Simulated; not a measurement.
## Nb started on a Zn site in zincblende ZnS, 64 atoms, charge −1

All numbers come from an electronic-structure code (PAW, plane waves, no spin–orbit coupling) at the single k point (¼, ¼, ¼) without its symmetry partners. The atoms were relaxed with PBEsol in a fixed cell; other functionals are single points on those atoms unless said otherwise. The valence top and gap of the host come from its small cell on a dense mesh, with the band extrema sought between the mesh points, lined up by the mean potential, PBEsol gap 2.09 eV, HSE06 gap 3.46 eV. The charge correction uses an assumed dielectric constant of 8.3.

Relaxed structure:

```xyz
64
Lattice="10.7125 0.0000 0.0000 0.0000 10.7125 0.0000 0.0000 0.0000 10.7125" Properties=species:S:1:pos:R:3 pbc="T T T"
Zn    0.0018   10.7108    0.0044
Zn    0.0070    0.0049    5.3476
Zn    0.0079    5.3503    0.0123
Zn   10.7051    5.3583    5.3641
Zn    5.3551    0.0048    0.0059
Zn    5.3576   10.7040    5.3591
Zn    5.3626    5.3501    0.0014
Zn    2.6830    2.6762    0.0089
Zn    2.6621    2.6627    5.3792
Zn    2.6905    8.0278   10.7108
Zn    2.6611    8.0253    5.3249
Zn    8.0362    2.6779   10.7045
Zn    8.0212    2.6580    5.3130
Zn    8.0288    8.0289    0.0108
Zn    8.0620    8.0648    5.3676
Zn    2.6818    0.0105    2.6814
Zn    2.6806   10.7038    8.0335
Zn    2.6525    5.3733    2.6709
Zn    2.6600    5.3120    8.0357
Zn    8.0278   10.7024    2.6843
Zn    8.0280    0.0129    8.0262
Zn    8.0303    5.3201    2.6679
Zn    8.0614    5.3541    8.0677
Zn    0.0057    2.6799    2.6833
Zn   10.6982    2.6855    8.0315
Zn   10.7029    8.0340    2.6908
Zn    0.0141    8.0296    8.0365
Zn    5.3681    2.6658    2.6643
Zn    5.3101    2.6663    8.0267
Zn    5.3165    8.0245    2.6623
Zn    5.3534    8.0574    8.0687
Nb    5.3917    5.3956    5.3887
S     1.3349    1.3371    1.3394
S     1.3227    1.3252    6.7164
S     1.3237    6.7152    1.3289
S     1.3372    6.6901    6.6974
S     6.7111    1.3274    1.3284
S     6.6878    1.3382    6.6928
S     6.6926    6.6916    1.3394
S     6.7654    6.7648    6.7710
S     4.0099    4.0181    1.3399
S     3.9972    4.0040    6.6912
S     4.0109    9.3892    1.3245
S     4.0067    9.3620    6.6911
S     9.3846    4.0081    1.3251
S     9.3572    4.0044    6.6861
S     9.3703    9.3710    1.3383
S     9.3954    9.3922    6.7095
S     4.0160    1.3358    4.0210
S     4.0085    1.3204    9.3876
S     3.9940    6.6951    3.9971
S     4.0077    6.6811    9.3692
S     9.3848    1.3203    4.0084
S     9.3729    1.3321    9.3734
S     9.3623    6.6887    4.0130
S     9.3921    6.7036    9.3932
S     1.3315    4.0139    4.0211
S     1.3186    4.0041    9.3903
S     1.3272    9.3873    4.0101
S     1.3400    9.3699    9.3784
S     6.6911    3.9992    3.9967
S     6.6863    4.0015    9.3664
S     6.6862    9.3599    4.0097
S     6.7066    9.3900    9.3896
```

Chemical potentials μ are those of reference phases of the elements at zero temperature by the same functional (the usual solids, diamond for C, grey Sn, and the molecules H2, N2, O2, F2, Cl2, Br2 and S8).

```csv
functional,E(defect) − E(host) − Σ nμ + q·E_VBM (eV),monopole (eV),alignment (eV),formation energy at E_F = VBM (eV),moment (μB),"wall time, shared host"
PBEsol,5.70,0.23,-0.15,5.78,0 (no spin),3.4 s on NVIDIA GB200 (relaxation)
HSE06,6.69,0.23,-0.13,6.79,0 (no spin),23 s on NVIDIA GB200
```

(1) How does the monopole term follow by hand for this cubic cell?

HSE06 one-electron levels near the gap (the ten most localised at most), from the host's valence top, not corrected for the charge's images:

```tsv
level (eV)	spin	filling	atoms sharing it	element of the atom with most weight
-0.25	both	2.00	45.9	spread
-0.25	both	2.00	45.9	spread
3.29	both	2.00	3.1	Nb
3.29	both	2.00	3.1	Nb
```

The charge may sit partly in a band of the host, at the cell's one k point and not at the band edge; then the formation energy is too high and the charge correction doesn't apply as it stands.

The runs had no spin polarisation though PBEsol leaves holes or close levels at the Fermi level; a state of higher spin may be lower.

All elements are taken at their own reference at once; growth conditions shift these energies, within the limits that competing phases set.

One k point and a cell of this size can leave errors of several tenths of an eV in such numbers.

Results:

(1) q²·α·e²/(4πε₀)/(2εL) with the Madelung constant α = 2.837 and e²/4πε₀ = 14.40 eV·Å: 1 × 2.837 × 14.40 / (2 × 8.3 × 10.713) = 0.23 eV.
